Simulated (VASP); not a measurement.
# Mn (Pm-3m) in VASP: single point with PBE

Aim: the single point of Mn with PBE.

Everything below comes from runs of VASP 6.6.1. Logs are shortened: lines on timing, memory, paths and dates and some standing lists are left out, and cuts for length are marked.

## Step 1: The undisturbed crystal

Symmetry: Pm-3m, No. 221, cubic system. Conventional cell: a = 2.288 Å, b = 2.288 Å, c = 2.288 Å, α = 90.00°, β = 90.00°, γ = 90.00°. Around Mn (site symmetry m-3m) lie 6 Mn at 2.29 Å.

This isn't the form of Mn at room conditions, which is a 58-atom cubic cell.

## Step 2: Single point, PBE, collinear spin, typed start (volume scaled by 1.02)

File INCAR:

```
PREC = Accurate
ENCUT = 520
EDIFF = 1E-7
ISMEAR = -1
SIGMA = 0.05
LREAL = F
LASPH = T
NELM = 150
ALGO = Fast
ISIF = 2
LWAVE = F
LCHARG = F
ISPIN = 2
MAGMOM = 4
LORBIT = 11
LMAXMIX = 4
GGA = PE
NBANDS = 16
```

File KPOINTS:

```
regular mesh
0
Gamma
  14 14 14
```

File POSCAR:

```
Mn
1.0
    2.3028333262      0.0000000000      0.0000000000
    0.0000000000      2.3028333262      0.0000000000
    0.0000000000      0.0000000000      2.3028333262
Mn
1
Direct
    0.0000000000      0.0000000000      0.0000000000
```

Potentials or basis: VASP PAW PBE potentials, release 64 (Mn_pv).

Run with:

```bash
$ cat potpaw_PBE.64/Mn_pv/POTCAR > POTCAR
$ mpirun -np 1 vasp_std > vasp.out
```

OUTCAR:

```text
PREC = Accurate
   ENCUT = 520
   EDIFF = 1E-7
   ISMEAR = -1
   LREAL = F
   LASPH = T
   NELM = 150
   ISIF = 2
   ISPIN = 2
   LORBIT = 11
   GGA = PE

 ion  position               nearest neighbor table
   1  0.000  0.000  0.000-

  LATTYP: Found a simple cubic cell.
 ALAT       =     2.3028333262

  Lattice vectors:

 A1 = (   2.3028333262,   0.0000000000,   0.0000000000)
 A2 = (   0.0000000000,   2.3028333262,   0.0000000000)
 A3 = (   0.0000000000,   0.0000000000,   2.3028333262)

Analysis of symmetry for initial positions (statically):
=====================================================================
 Subroutine PRICEL returns:
 Original cell was already a primitive cell.

 Routine SETGRP: Setting up the symmetry group for a
 simple cubic supercell.

 Subroutine GETGRP returns: Found 48 space group operations
 (whereof 48 operations were pure point group operations)
 out of a pool of 48 trial point group operations.

The static configuration has the point symmetry O_h .

Analysis of symmetry for dynamics (positions and initial velocities):
=====================================================================
 Subroutine PRICEL returns:
 Original cell was already a primitive cell.

 Routine SETGRP: Setting up the symmetry group for a
 simple cubic supercell.

 Subroutine GETGRP returns: Found 48 space group operations
 (whereof 48 operations were pure point group operations)
 out of a pool of 48 trial point group operations.

The dynamic configuration has the point symmetry O_h .

Analysis of structural, dynamic, and magnetic symmetry:
=====================================================================
 Subroutine PRICEL returns:
 Original cell was already a primitive cell.

 Routine SETGRP: Setting up the symmetry group for a
 simple cubic supercell.

 Subroutine GETGRP returns: Found 48 space group operations
 (whereof 48 operations were pure point group operations)
 out of a pool of 48 trial point group operations.

The overall configuration has the point symmetry O_h .

 Subroutine INISYM returns: Found 48 space group operations
 (whereof 48 operations are pure point group operations),
 and found     1 'primitive' translations

----------------------------------------------------------------------------------------

                                     Primitive cell

  volume of cell :      12.2120

  direct lattice vectors                    reciprocal lattice vectors
     2.302833326  0.000000000  0.000000000     0.434247667  0.000000000  0.000000000
[... 101 lines left out ...]
   IALGO  =     68    algorithm
   IMIX   =      4    mixing-type and parameters
     AMIX     =   0.40;   BMIX     =  1.00
     AMIX_MAG =   1.60;   BMIX_MAG =  1.00
  volume/ion in A,a.u.               =      12.21        82.41
  Fermi-wavevector in a.u.,A,eV,Ry     =   1.671578  3.158825 38.017054  2.794175
  Thomas-Fermi vector in A             =   2.756876
   LORBIT       =     11    0 simple, 1 ext, 2 COOP (PROOUT), +10 PAW based schemes
   GGA     = PE    functional components
   LHFCALC =     F    Hartree Fock is set to
   AEXX    =    0.0000 exact exchange contribution
   IVDW    =     0    specifies the selected vdW correction
   LEPSILON=     F    determine dielectric tensor
   LRPA    =     F    only Hartree local field effects (RPA)
 spin polarized calculation
 RMM-DIIS sequential band-by-band and
  energy-cutoff  :      520.00
  volume of cell :       12.21
 maximum number of plane-waves:       341
 NGX is ok and might be reduce to    18
   NGX =  9   NGY =  9   NGZ =  9

 number of electron      13.0000001 magnetization       0.5095633

 Free energy of the ion-electron system (eV)
  ---------------------------------------------------
  ext. energy  EPLUGINS =         0.00000000
  ---------------------------------------------------
  free energy    TOTEN  =        -8.06916864 eV

  energy without entropy =       -8.05827891  energy(sigma->0) =       -8.06372378

 E-fermi :   9.1110     XC(G=0): -13.1372

 val. band max:        9.1092277340   @ k =   0.2857   0.2857   0.1429
 cond. band min:       9.1249899983   @ k =   0.2857   0.2143   0.0000
 fundamental gap:      0.0157622643
 Fermi energy:         9.1110311754

 spin component 1

 k-point     1 :       0.0000    0.0000    0.0000
  band No.  band energies     occupation
      1     -38.8756      1.00000
      2     -38.8756      1.00000
      3     -38.8756      1.00000
      4       1.2161      1.00000
      5       5.4631      1.00000
      6       5.4631      1.00000
[... 435 lines left out ...]
      5       6.3332      1.00000
      6       7.6206      1.00000
[... 8 lines left out ...]
     15      40.4303      0.00000
     16      42.6442      0.00000

 [... further k-points ...]

 spin component 2

 k-point     1 :       0.0000    0.0000    0.0000
  band No.  band energies     occupation
      1     -38.3026      1.00000
      2     -38.3026      1.00000
      3     -38.3026      1.00000
      4       1.2879      1.00000
      5       5.7074      1.00000
      6       5.7074      1.00000
[... 435 lines left out ...]
      5       6.6312      1.00000
      6       7.9050      1.00000
[... 8 lines left out ...]
     15      42.5613      0.00000
     16      44.0045      0.00000

 [... further k-points ...]

------------------------ aborting loop because EDIFF is reached ----------------------------------------

  FORCE on cell =-STRESS in cart. coord.  units (eV):
  Direction    XX          YY          ZZ          XY          YZ          ZX
  --------------------------------------------------------------------------------------
  -------------------------------------------------------------------------------------
  Total       -0.2760445     -0.2760445     -0.2760445      0.0000000     -0.0000000      0.0000000
  in kB      -36.2161412    -36.2161412    -36.2161412      0.0000000     -0.0000000      0.0000000
  external PRESSURE =     -36.2161412 kB  Pullay stress =       0.0000000 kB

 VOLUME and BASIS-vectors are now :
 -----------------------------------------------------------------------------
  energy-cutoff  :      520.00
  volume of cell :       12.21
      direct lattice vectors                 reciprocal lattice vectors
     2.302833326  0.000000000  0.000000000     0.434247667  0.000000000  0.000000000
     0.000000000  2.302833326  0.000000000     0.000000000  0.434247667  0.000000000
     0.000000000  0.000000000  2.302833326     0.000000000  0.000000000  0.434247667

 POSITION                                       TOTAL-FORCE (eV/Angst)
 -----------------------------------------------------------------------------------
      0.00000      0.00000      0.00000         0.000000      0.000000      0.000000
 -----------------------------------------------------------------------------------
    total drift:                                0.000000      0.000000      0.000000

  FREE ENERGIE OF THE ION-ELECTRON SYSTEM (eV)
  ---------------------------------------------------
  free  energy   TOTEN  =        -8.0691686436 eV

  energy  without entropy=       -8.0582789139  energy(sigma->0) =       -8.06372378

 total charge

# of ion       s       p       d       tot
------------------------------------------
    1        0.415   6.299   5.242  11.957

 magnetization (x)

# of ion       s       p       d       tot
------------------------------------------
    1       -0.002  -0.006   0.518   0.509
```

OSZICAR:

```text
N       E                     dE             d eps       ncg     rms          rms(c)
DAV:   1     0.881893494751E+02    0.88189E+02   -0.71757E+03  7816   0.103E+03
DAV:   2    -0.573456420817E+01   -0.93924E+02   -0.88594E+02  8232   0.269E+02
DAV:   3    -0.775012152271E+01   -0.20156E+01   -0.20109E+01  9496   0.426E+01
DAV:   4    -0.775795921363E+01   -0.78377E-02   -0.78372E-02  9096   0.261E+00
DAV:   5    -0.775801639599E+01   -0.57182E-04   -0.57182E-04  9488   0.203E-01    0.152E+01
RMM:   6    -0.793669339929E+01   -0.17868E+00   -0.10723E+00  9611   0.987E+00    0.314E+00
RMM:   7    -0.801308331954E+01   -0.76390E-01   -0.57966E-02  9153   0.224E+00    0.274E+00
RMM:   8    -0.803915254049E+01   -0.26069E-01   -0.55674E-03  9629   0.798E-01    0.162E+00
RMM:   9    -0.806439211320E+01   -0.25240E-01   -0.34933E-03 10095   0.540E-01    0.839E-01
RMM:  10    -0.806874149394E+01   -0.43494E-02   -0.35249E-03 10142   0.498E-01    0.284E-01
RMM:  11    -0.806904681087E+01   -0.30532E-03   -0.34535E-04 10175   0.205E-01    0.112E-01
RMM:  12    -0.806913844062E+01   -0.91630E-04   -0.45166E-05 10100   0.728E-02    0.508E-02
RMM:  13    -0.806915620369E+01   -0.17763E-04   -0.66051E-06 10265   0.253E-02    0.342E-02
RMM:  14    -0.806916330905E+01   -0.71054E-05   -0.12357E-06  9778   0.960E-03    0.220E-02
RMM:  15    -0.806916861385E+01   -0.53048E-05   -0.12573E-06  9828   0.924E-03    0.334E-03
RMM:  16    -0.806916864362E+01   -0.29772E-07   -0.16704E-07  7825   0.352E-03
   1 F= -.80691686E+01 E0= -.80637238E+01  d E =-.108897E-01  mag=     0.5103
```

stdout:

```text
POSCAR found type information on POSCAR Mn
 POSCAR found :  1 types and       1 ions
 scaLAPACK will be used
 LDA part: xc-table for (Slater+PW92), standard interpolation
 POSCAR, INCAR and KPOINTS ok, starting setup
 FFT: planning ... GRIDC
 FFT: planning ... GRID_SOFT
 FFT: planning ... GRID
 WAVECAR not read
 entering main loop
WARNING in EDDRMM: call to ZHEGV failed, returncode =   8  4     16
WARNING in EDDRMM: call to ZHEGV failed, returncode =   8  4     14
```

Run time: 42 s. Hardware: 1 thread of Intel Xeon Platinum 8259CL at 2.50GHz (Skylake/Cascade Lake), shared host; peak memory 0.14 GiB.

Results:

```yaml
Free_energy: -8.0692 eV
Pressure: -3.6 GPa
Band_gap_on_the_k_mesh: none (metal or under the smearing width)
Net_moment: 0.51 μB per cell
Site_moments: Mn +0.51 μB
Valence_electrons_inside_the_program's_atomic_spheres: Mn 11.96
```

Levels at points of the mesh, in eV from the Fermi level:
Spin up:
| k point | band 3 | band 4 | band 5 | band 6 | band 7 | band 8 | band 9 | band 10 | band 11 | band 12 |
| --- | --- | --- | --- | --- | --- | --- | --- | --- | --- | --- |
| (0.00, 0.00, 0.00) | -47.99 | -7.89 | -3.65 | -3.65 | 1.27 | 1.27 | 1.27 | 19.98 | 19.98 | 19.98 |
| (0.50, 0.00, 0.00) | -47.92 | -3.63 | -2.96 | -1.02 | -0.45 | -0.45 | 1.42 | 6.29 | 22.25 | 26.43 |
| (0.50, 0.50, 0.00) | -47.85 | -4.92 | -2.31 | -0.08 | -0.08 | 2.62 | 5.90 | 5.90 | 12.41 | 14.98 |
| (0.50, 0.50, 0.50) | -48.57 | -3.48 | -3.48 | -3.48 | 2.71 | 2.71 | 11.98 | 13.69 | 13.69 | 13.69 |
Spin down:
| k point | band 3 | band 4 | band 5 | band 6 | band 7 | band 8 | band 9 | band 10 |
| --- | --- | --- | --- | --- | --- | --- | --- | --- |
| (0.00, 0.00, 0.00) | -47.41 | -7.82 | -3.40 | -3.40 | 1.98 | 1.98 | 1.98 | 20.14 |
| (0.50, 0.00, 0.00) | -47.34 | -3.45 | -2.70 | -0.98 | 0.20 | 0.20 | 2.14 | 6.56 |
| (0.50, 0.50, 0.00) | -47.27 | -4.51 | -2.05 | 0.58 | 0.58 | 2.95 | 5.99 | 5.99 |
| (0.50, 0.50, 0.50) | -48.01 | -2.97 | -2.97 | -2.97 | 3.05 | 3.05 | 11.91 | 13.84 |

Caveat: the moment fell far below its start of 4 μB, so a state of higher moment may lie lower in energy.
